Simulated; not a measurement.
# O started midway between two neighbours in β-Ga2O3, 121 atoms, charge +1 (first site at 0.372, 0.500, 0.524 in fractions of the cell)

All numbers come from an electronic-structure code (PAW, plane waves, no spin–orbit coupling) at the single k point (¼, ¼, ¼) without its symmetry partners. The atoms were relaxed with PBEsol in a fixed cell; other functionals are single points on those atoms unless said otherwise. The valence top and gap of the host come from its small cell on a dense mesh, with the band extrema sought between the mesh points, lined up by the mean potential, PBEsol gap 2.22 eV, r²SCAN gap 2.97 eV. The charge correction uses an assumed dielectric constant of 10.2.

Cell: a = 12.277 Å, b = 9.142 Å, c = 11.621 Å, α = 90.00°, β = 103.72°, γ = 90.00°.

Nearest atoms after relaxation, from the placed atom (for vacancies from the middle of the vacant sites): O at 1.32 Å, Ga at 1.94 Å, O at 2.44 Å, O at 2.45 Å, O at 2.64 Å, O at 2.70 Å, Ga at 2.76 Å, Ga at 2.82 Å.

Chemical potentials μ are those of reference phases of the elements at zero temperature by the same functional (the usual solids, diamond for C, grey Sn, and the molecules H2, N2, O2, F2, Cl2, Br2 and S8).

| functional | E(defect) − E(host) − Σ nμ + q·E_VBM (eV) | monopole (eV) | alignment (eV) | formation energy at E_F = VBM (eV) | moment (μB) | wall time, shared host |
| --- | --- | --- | --- | --- | --- | --- |
| PBEsol | 1.65 | 0.18 | 0.01 | 1.84 | 1.0 | 20 s on NVIDIA GB200 (relaxation) |
| r²SCAN | 1.68 | 0.18 | 0.02 | 1.88 | 1.0 | 9.4 s on NVIDIA GB200 |

r²SCAN one-electron levels near the gap (the ten most localised at most), from the host's valence top, not corrected for the charge's images:

```csv
level (eV),spin,filling,atoms sharing it,element of the atom with most weight
-0.25,down,1.00,24.4,O
-0.08,up,1.00,20.5,O
-0.08,down,1.00,22.1,O
-0.07,down,1.00,13.0,O
-0.07,up,1.00,14.4,O
-0.02,down,1.00,24.7,O
0.00,up,1.00,23.3,O
0.04,up,1.00,16.6,O
0.23,down,1.00,5.9,O
1.08,down,0.00,3.6,O
```

PBEsol tends to spread a hole over several anions where a hybrid would trap it on one, and single points on PBEsol atoms lack that distortion.

All elements are taken at their own reference at once; growth conditions shift these energies, within the limits that competing phases set.

One k point and a cell of this size can leave errors of several tenths of an eV in such numbers.
